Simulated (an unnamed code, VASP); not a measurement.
# One calculation of P, two programs

Contents of INCAR:

```
SYSTEM = P
PREC = Accurate
ENCUT = 600
EDIFF = 1E-6
ISMEAR = 0
SIGMA = 0.1
LREAL = .FALSE.
LASPH = .TRUE.
NELM = 100
ALGO = Normal
ISIF = 3
LWAVE = .FALSE.
LCHARG = .FALSE.
GGA = PE
IBRION = 2
NSW = 100
EDIFFG = -0.01
```

The input KPOINTS:

```
Automatic mesh
0
G
  8 8 14
  0 0 0
```

POSCAR

```
P
1.0
    5.5100116344      0.0000000000      0.0000000000
    0.0000000000      5.5100116344      0.0000000000
    0.0000000000      0.0000000000      3.2066833723
P
4
Direct
    0.3721696445      0.0000000000      0.7500000000
    0.6278303555      0.0000000000      0.2500000000
    0.0000000000      0.3721696445      0.0000000000
    0.0000000000      0.6278303555      0.5000000000
```

Input for the unnamed code:

```yaml
crystal:
  lattice:
    - [5.5100116344, 0.0, 0.0]
    - [0.0, 5.5100116344, 0.0]
    - [0.0, 0.0, 3.2066833723]
  atoms:
    - { symbol: P, position: [0.3721696445, 0.0, 0.75] }
    - { symbol: P, position: [0.6278303555, 0.0, 0.25] }
    - { symbol: P, position: [0.0, 0.3721696445, 0.0] }
    - { symbol: P, position: [0.0, 0.6278303555, 0.5] }
basis:
  ecutwfc: 420
kpoints:
  mp_grid: { grid: [8, 8, 14] }
hamiltonian:
  xc: pbe
scf:
  occupations: { method: gaussian, width: 0.1 }
output:
  forces: true
  stress: true
  eigenvalues: true
  write_density: true
  write_potential: true
  elf: true
  volumetric_format: npy
relax:
  adjacent_minimum: "off"
  f_tol: 0.01
  max_steps: 80
  cell: { stress_tol: 0.05 }
```

Alike in both runs: task relaxation of cell and atoms; functional PBE; k mesh 8 × 8 × 14; occupations gaussian, width 0.1 eV; no spin polarisation.

|  | VASP | unnamed code |
| --- | --- | --- |
| version | VASP 6.6.1 | unnamed code |
| potentials or method | VASP PAW PBE potentials, release 64 (P) | scalar-relativistic, plane waves, PAW |
| plane-wave cutoff (eV) | 600 | 420 |
| valence electrons in the cell | 20 | 20 |

|  | VASP | unnamed code | unnamed code less VASP |
| --- | --- | --- | --- |
| gap on the k mesh at the Fermi level, each at its own relaxed structure (eV) | none | none | - |
| relaxed volume (Å³/atom) | 24.17 | 23.98 | -0.197 |
| relaxed cell length with the largest relative difference (Å) | 5.489 | 5.467 | -0.0223 |

A gap of «none» marks a metal or a gap that the smearing closes.

Run times:

- unnamed code: 51 s of wall time on 1 thread of an Intel Xeon 6975P-C (Granite Rapids), started by `dft run input.yaml --threads 1 --pin off --max-ram 2560MiB --backend cpu --events-out ev --progress --plain --runs-dir out`.

Each run was timed once on a host shared with other jobs, which can slow it. The unnamed code's time covers its whole relaxation, of 5 steps. The unnamed code was a development build. These times show the scale of the cost.
